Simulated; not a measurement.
All numbers below come from DFT PBE, scalar-relativistic, plane waves, PAW. Several structures of ZrSi4Pd were relaxed, and the powder pattern of one of them was computed from 10° to 70° in 2θ (λ = 1.5406 Å; lines under 1 % are left out).

Cu Kα1 powder pattern (kinematic, no thermal factors).
| 2θ (°) | relative intensity |
| --- | --- |
| 14.71 | 57 |
| 29.68 | 14 |
| 34.09 | 25 |
| 34.91 | 5 |
| 37.31 | 100 |
| 41.03 | 13 |
| 45.19 | 15 |
| 45.81 | 52 |
| 51.45 | 3 |
| 57.79 | 12 |
| 61.01 | 21 |
| 61.63 | 2 |
| 63.14 | 7 |
| 69.31 | 7 |

Question: Which structure gives it?
A. Space group P4/mmm (No. 123), tetragonal, a = 3.418 Å, c = 7.959 Å. Around Zr lie 10 Si at 2.73–2.81 Å and 4 Zr at 3.42 Å; around Si on its first site lie 1 Pd at 2.54 Å, 5 Si at 2.74–2.87 Å and 4 Zr at 2.81 Å; around Pd lie 2 Si at 2.54 Å and 8 Si at 2.72 Å; 1 more site not described.
B. Space group F-43m (No. 216), cubic, a = 7.130 Å. Zr has 12 Si at 2.96 Å and 4 Pd at 3.09 Å; Si is surrounded by 6 Si at 2.49–2.55 Å, 3 Pd at 2.95 Å and 3 Zr at 2.96 Å; around Pd lie 12 Si at 2.95 Å and 4 Zr at 3.09 Å.
C. Space group P6/mmm (No. 191), hexagonal, a = 4.359 Å, c = 5.739 Å. Zr is surrounded by 2 Pd at 2.87 Å and 12 Si at 3.00 Å; around Si lie 4 Si at 2.46–2.52 Å, 3 Pd at 2.80 Å and 3 Zr at 3.00 Å; Pd has 12 Si at 2.80 Å and 2 Zr at 2.87 Å.
D. Space group P-6m2 (No. 187), hexagonal, a = 3.035 Å, c = 12.030 Å. Zr is surrounded by 6 Si at 2.85 Å and 6 Zr at 3.03 Å; Si on its first site is surrounded by 3 Pd at 2.55 Å, 3 Si at 2.59 Å and 6 Si at 3.03 Å; Pd is surrounded by 6 Si at 2.55 Å and 6 Pd at 3.03 Å; 1 more site not described.

Answer: D. Its strongest line, at 2θ = 37.31°, has d = λ/(2 sin θ) = 2.408 Å and is the (1 0 2) reflection of the conventional P-6m2 cell with a = 3.035 Å, c = 12.030 Å. The others have their strongest lines at 43.1° (A); 42.0° (B); 39.4° (C).

The cells needn't be stable.
